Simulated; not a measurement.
All numbers below come from DFT PBE, scalar-relativistic, plane waves, PAW. All cells share a 420 eV cutoff and Γ-centred k meshes spaced at most about 0.3 Å⁻¹ (about 0.25 or finer for metals, 2π included). No spin polarisation.

Temperature and zero-point effects are left out.

Two relaxed structures of Na2Ta2AlSi:

A.

```cif
data_structure
_symmetry_space_group_name_H-M 'P-3m1'
_symmetry_Int_Tables_number 164
_cell_length_a 4.4860
_cell_length_b 4.4860
_cell_length_c 6.9650
_cell_angle_alpha 90.000
_cell_angle_beta 90.000
_cell_angle_gamma 120.000
_cell_volume 121.39
loop_
_atom_site_label
_atom_site_type_symbol
_atom_site_symmetry_multiplicity
_atom_site_Wyckoff_symbol
_atom_site_fract_x
_atom_site_fract_y
_atom_site_fract_z
_atom_site_occupancy
Na1 Na 2 d 0.33333 0.66667 0.84895 1
Ta1 Ta 2 d 0.33333 0.66667 0.40691 1
Al1 Al 1 a 0.00000 0.00000 0.00000 1
Si1 Si 1 b 0.00000 0.00000 0.50000 1
```

B.

```cif
data_structure
_symmetry_space_group_name_H-M 'P-4m2'
_symmetry_Int_Tables_number 115
_cell_length_a 3.5395
_cell_length_b 3.5395
_cell_length_c 11.3183
_cell_angle_alpha 90.000
_cell_angle_beta 90.000
_cell_angle_gamma 90.000
_cell_volume 141.79
loop_
_atom_site_label
_atom_site_type_symbol
_atom_site_symmetry_multiplicity
_atom_site_Wyckoff_symbol
_atom_site_fract_x
_atom_site_fract_y
_atom_site_fract_z
_atom_site_occupancy
Na1 Na 2 g 0.50000 0.00000 0.75543 1
Ta1 Ta 2 g 0.50000 0.00000 0.45631 1
Al1 Al 1 b 0.50000 0.50000 0.00000 1
Si1 Si 1 a 0.00000 0.00000 0.00000 1
```

**Question.** Which is lower in energy, and by how much?

**Answer.** A is lower, by 25 meV/atom. A has space group P-3m1 (No. 164), 20.2 Å³/atom and no gap on its mesh; B has space group P-4m2 (No. 115), 23.6 Å³/atom and no gap. Counting Al, Na or Ta atoms around Si (for each partner element, those within 1.25 times its shortest distance or 1.15 times the sum of covalent radii, where it is the nearest in units of that sum or under 1.3; a plus sign parts groups by distance over the sum of covalent radii), A has Si 6+6 and B has Si 8. The denser one is the lower, and pressure would at first widen the difference. Even the lower one lies +0.57 eV/atom against the reference forms of the elements (uncorrected), so neither is stable at this level. In A, Na has 3 Al at 2.80 Å, 4 Ta at 3.08–3.14 Å and 3 Na at 3.34 Å; Ta has 3 Si at 2.67 Å, 3 Ta at 2.90 Å and 4 Na at 3.08–3.14 Å; Al has 6 Na at 2.80 Å; around Si lie 6 Ta at 2.67 Å, 2 Al at 3.48 Å and 6 Na at 3.55 Å. In B, around Na lie 2 Al at 3.29 Å, 2 Si at 3.29 Å, 5 Ta at 3.39–3.47 Å and 4 Na at 3.54 Å; Ta has 4 Ta at 2.69 Å, 5 Na at 3.39–3.47 Å and 4 Ta at 3.54 Å; Al is surrounded by 4 Si at 2.50 Å and 4 Na at 3.29 Å; Si has 4 Al at 2.50 Å and 4 Na at 3.29 Å. Both come from invented guesses. The lowest form computed isn't among them: it has space group P4mm (No. 99), 22.3 Å³/atom and lies 0.62 eV/atom below the best shown.

For metals, differences of a few meV/atom aren't resolved. Spin–orbit coupling, which can matter for Ta, is left out. Cells relaxed within their symmetry can be saddle points. Some structure types and database cells were kept out of the candidates from the start, so a known form may be missing.
